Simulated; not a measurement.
## Calculated with an electronic-structure code: BaGaBH, relaxation

The command:

```bash
dft run input.yaml --threads 2 --pin off --max-ram 3584MiB --backend cpu --events-out ev --progress --plain --runs-dir out
```

Input:

```yaml
crystal:
  lattice:
    - [4.160388, 0.0, 0.0]
    - [-2.080194, 3.603004, 0.0]
    - [0.0, 0.0, 5.097407]
  atoms:
    - { symbol: Ba, position: [0.0, 0.0, 0.0] }
    - { symbol: H, position: [0.6667, 0.3333, 0.8759] }
    - { symbol: B, position: [0.3333, 0.6667, 0.4555] }
    - { symbol: Ga, position: [0.6667, 0.3333, 0.5423] }
  symmetry: { tolerance: 0.0003 }
kpoints:
  mp_grid: { grid: [8, 8, 6], shift: [0, 0, 0] }
magnetization:
  spin_polarized: false
scf:
  occupations: { method: fermi_dirac, width: 0.1457 }
  lower_state_search: "off"
hamiltonian:
  pseudopotentials: { kind: paw }
  xc: r2scan
basis:
  ecutwfc: 500
  fft_grid_basis: typed
relax:
  max_steps: 40
  cell: { p_target: 5.0 }
output:
  forces: true
  stress: true
  eigenvalues: true
  bader: true
  populations: true
  elf: true
  write_potential: true
  volumetric_format: npy
  dos:
    e_range: [-12, 8]
    de: 0.05
    projected: { site_lists: { B: [B], Ba: [Ba], Ga: [Ga], H: [H] } }
checkpoint:
  read: saved_state
```

Origin of the cell: a known structure type with other elements, at an estimated volume, so it need not be a known compound.

The saved state is a converged single point of the same cell.

Steps («new basis» is an SCF on plane waves selected anew at the same cell):

```csv
step,ΔH (meV/atom),max force component (eV/Å),P (GPa),volume (Å³),SCF iterations,step was
1,0.0,1.286,-4.22,76.41,6,accepted
2,-130.1,0.591,2.17,67.23,9,accepted
3,-148.3,0.177,5.95,63.45,8,accepted
4,-152.9,0.054,4.88,64.32,7,accepted
5,-153.7,0.031,4.90,64.38,6,accepted
6,-153.9,0.006,5.06,64.32,6,accepted
7,-153.9,0.003,4.98,64.38,6,accepted
8,-153.6,0.003,4.96,64.38,8,new basis
```

Before:

Space group P3m1 (No. 156); the run's cell has a = 4.160 Å, b = 4.160 Å, c = 5.097 Å, α = 90.00°, β = 90.00°, γ = 120.00°. Shortest distances: Ga–H 1.70 Å, B–Ga 2.44 Å, Ba–H 2.48 Å, B–H 3.22 Å, B–Ba 3.34 Å, Ba–Ga 3.35 Å.

After:

Space group P3m1 (No. 156); the run's cell has a = 3.870 Å, b = 3.870 Å, c = 4.964 Å, α = 90.00°, β = 90.00°, γ = 120.00°. Shortest distances: Ga–H 1.69 Å, B–Ga 2.24 Å, Ba–H 2.38 Å, B–H 2.90 Å, B–Ba 3.20 Å, Ba–Ga 3.32 Å.

```yaml
crystal:
  lattice:
    - [3.86980, 0.00000, 0.00000]
    - [-1.93490, 3.35135, 0.00000]
    - [0.00000, 0.00000, 4.96416]
  atoms:
    - { symbol: Ba, position: [0.00000, 0.00000, 0.02098] }
    - { symbol: H, position: [0.66667, 0.33333, 0.85548] }
    - { symbol: B, position: [0.33333, 0.66667, 0.48180] }
    - { symbol: Ga, position: [0.66667, 0.33333, 0.51544] }
```

| Item | Value |
| --- | --- |
| Enthalpy lowered by | 153.6 meV/atom |
| Volume change | -15.74 % |
| Final pressure | 4.96 GPa |
| Relaxation steps listed | 8 |

Caveats: no moments, though an odd count or open d shells may carry them; the relaxation held the start's symmetry, so the end may be a saddle point.

The run took 110 s on 2 threads of Arm Neoverse V2, with other jobs on the host, peak memory 0.59 GiB, from a saved density.
